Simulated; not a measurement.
An input and the part of its output that reports the observables at the nuclei.

The cell is a structure deposited in the COD, relaxed with PBE at fixed cell and then changed (volume scaled by 1.02, ions relaxed).

```yaml
crystal:
  lattice:
    - [4.7470313738, 0.0, 0.0]
    - [-2.3735156869, 4.1110497622, 0.0]
    - [0.0, 0.0, 11.9959228298]
  atoms:
    - { symbol: Si, position: [0.0, 0.0, 0.0104003558] }
    - { symbol: Si, position: [0.0, 0.0, 0.5104003558] }
    - { symbol: P, position: [0.6666666667, 0.3333333333, 0.3911776184] }
    - { symbol: P, position: [0.3333333333, 0.6666666667, 0.8911776184] }
    - { symbol: P, position: [0.6666666667, 0.3333333333, 0.1296230666] }
    - { symbol: P, position: [0.3333333333, 0.6666666667, 0.6296230666] }
    - { symbol: O, position: [0.9450060969, 0.2734544979, 0.0971666319] }
    - { symbol: O, position: [0.671551599, 0.9450060969, 0.5971666319] }
    - { symbol: O, position: [0.7265455021, 0.671551599, 0.0971666319] }
    - { symbol: O, position: [0.0549939031, 0.7265455021, 0.5971666319] }
    - { symbol: O, position: [0.328448401, 0.0549939031, 0.0971666319] }
    - { symbol: O, position: [0.2734544979, 0.328448401, 0.5971666319] }
    - { symbol: O, position: [0.6666666667, 0.3333333333, 0.2604010421] }
    - { symbol: O, position: [0.3333333333, 0.6666666667, 0.7604010421] }
    - { symbol: O, position: [0.9450166157, 0.2734630851, 0.4236326738] }
    - { symbol: O, position: [0.6715535307, 0.9450166157, 0.9236326738] }
    - { symbol: O, position: [0.7265369149, 0.6715535307, 0.4236326738] }
    - { symbol: O, position: [0.0549833843, 0.7265369149, 0.9236326738] }
    - { symbol: O, position: [0.3284464693, 0.0549833843, 0.4236326738] }
    - { symbol: O, position: [0.2734630851, 0.3284464693, 0.9236326738] }
kpoints:
  mp_grid: { grid: [6, 6, 2] }
scf:
  occupations: { method: fermi_dirac, width: 0.02 }
hamiltonian:
  xc: pbe
  pseudopotentials: { kind: paw }
output:
  forces: true
  stress: true
  populations: true
  efg: { quadrupole_moments_barn: { O: -0.02558 }, contact_densities: true }
relax:
  f_tol: 0.02
  max_steps: 60
```

```sh
dft run input.yaml --threads 4 --pin off --max-ram 8192MiB --backend cpu --events-out ev --progress --plain --runs-dir out
```

The run relaxes the ions first, and the block belongs to the relaxed positions.

Of the output, the block on the nuclei alone is shown; the set-up, the SCF iterations, energies, forces and stress are cut. One atom of each set with nearly equal values is shown.

```
--- PAW observables at the nuclei: V_zz in 10²¹ V/m², potentials from the cell's mean, atoms counted from 1 ---
  atom   1  Si V_zz =    +0.232360   η = 0.0000   by run symmetry: allowed
            electrostatic potential = -1353.590028 V   contact ρ = 12798.256248 e/Å³
  atom   3  P  V_zz =    +4.113531   η = 0.0000   by run symmetry: allowed
            electrostatic potential = -1487.508144 V   contact ρ = 16006.085642 e/Å³
  atom   7  O  V_zz =   +12.310984   η = 0.2793   by run symmetry: allowed   C_q = -7.6146 MHz
            electrostatic potential = -619.773375 V   contact ρ = 2154.851468 e/Å³
  atom  13  O  V_zz =   +16.154593   η = 0.0000   by run symmetry: allowed   C_q = -9.9920 MHz
            electrostatic potential = -618.676585 V   contact ρ = 2152.087327 e/Å³
```

The relaxation (5 steps) took 26 s of wall time (91 s of CPU time) and 0.91 GiB at its peak, on 4 threads of Intel Xeon Platinum 8259CL CPU @ 2.50GHz (Skylake/Cascade Lake) (x86_64; 16 cores open to the job, memory cap 8.0 GiB, no GPU), a shared host with a load of 0.6 a core.

The database positions were far from equilibrium, so the relaxed structure may not be the compound's real one.
